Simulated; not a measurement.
Elements on the sites of an ideal bcc lattice, at a guessed lattice constant:

```
Mg Ca Sc Cu
1.0
     7.40958    0.00000    0.00000
     0.00000    7.40958    0.00000
     0.00000    0.00000    7.40958
Mg Ca Sc Cu
4 4 4 4
Direct
  0.50000 0.50000 0.00000
  0.50000 0.00000 0.50000
  0.75000 0.75000 0.25000
  0.75000 0.25000 0.75000
  0.00000 0.00000 0.00000
  0.00000 0.50000 0.00000
  0.75000 0.25000 0.25000
  0.25000 0.75000 0.25000
  0.50000 0.00000 0.00000
  0.00000 0.00000 0.50000
  0.25000 0.25000 0.25000
  0.25000 0.75000 0.75000
  0.00000 0.50000 0.50000
  0.25000 0.25000 0.75000
  0.50000 0.50000 0.50000
  0.75000 0.75000 0.75000
```

Cell and atoms were relaxed without symmetry on coarser meshes and computed once more. All numbers below come from DFT PBE, scalar-relativistic, plane waves, PAW.

Plane waves to 420 eV, a k mesh through Γ of 5×5×4 on the computed 16-atom cell and Gaussian smearing (0.10 eV); no spin polarisation.

The relaxation ran on 2×2×2 (shifted) and then 3×3×3 k points with a smearing of 0.1 eV, from sites shaken by 0.02 Å.

Problem. What does the relaxation give?

Solution. A volume of 24.27 Å³/atom and no gap on the mesh. It lies 0.01 eV/atom above the elements' standard states (static lattices, no corrections for gases). The atoms leave their sites by 0.67 Å (root mean square) and 1.40 Å at most, and the cell stretches by up to 18.9 % at fixed volume, so the lattice hasn't survived.

```yaml
crystal:
  lattice:
    - [6.63648, -0.03141, -0.08707]
    - [-0.03069, 6.77001, -0.19312]
    - [-0.09118, -0.19653, 8.65071]
  atoms:
    - { symbol: Mg, position: [0.45345, 0.43236, 0.00155] }
    - { symbol: Mg, position: [0.50460, 0.96505, 0.54964] }
    - { symbol: Mg, position: [0.75804, 0.76918, 0.25880] }
    - { symbol: Mg, position: [0.68952, 0.32173, 0.68191] }
    - { symbol: Ca, position: [0.03813, 0.03565, 0.96481] }
    - { symbol: Ca, position: [0.95158, 0.53130, 0.95109] }
    - { symbol: Ca, position: [0.74795, 0.25575, 0.28619] }
    - { symbol: Ca, position: [0.25768, 0.76291, 0.26866] }
    - { symbol: Sc, position: [0.53884, 0.96281, 0.91791] }
    - { symbol: Sc, position: [0.99191, 0.96330, 0.57811] }
    - { symbol: Sc, position: [0.25597, 0.30728, 0.40869] }
    - { symbol: Sc, position: [0.30165, 0.62022, 0.69917] }
    - { symbol: Cu, position: [0.95946, 0.55628, 0.51748] }
    - { symbol: Cu, position: [0.27788, 0.21686, 0.72958] }
    - { symbol: Cu, position: [0.56626, 0.57691, 0.47122] }
    - { symbol: Cu, position: [0.73194, 0.72894, 0.71973] }
```

Spin polarisation was left out, and a magnetic state may lie lower.

Cost: 2 runs of about 8.6 core-minutes in all (earlier runs that led there not counted), on Intel Xeon 6975P-C (Granite Rapids) (shared hosts).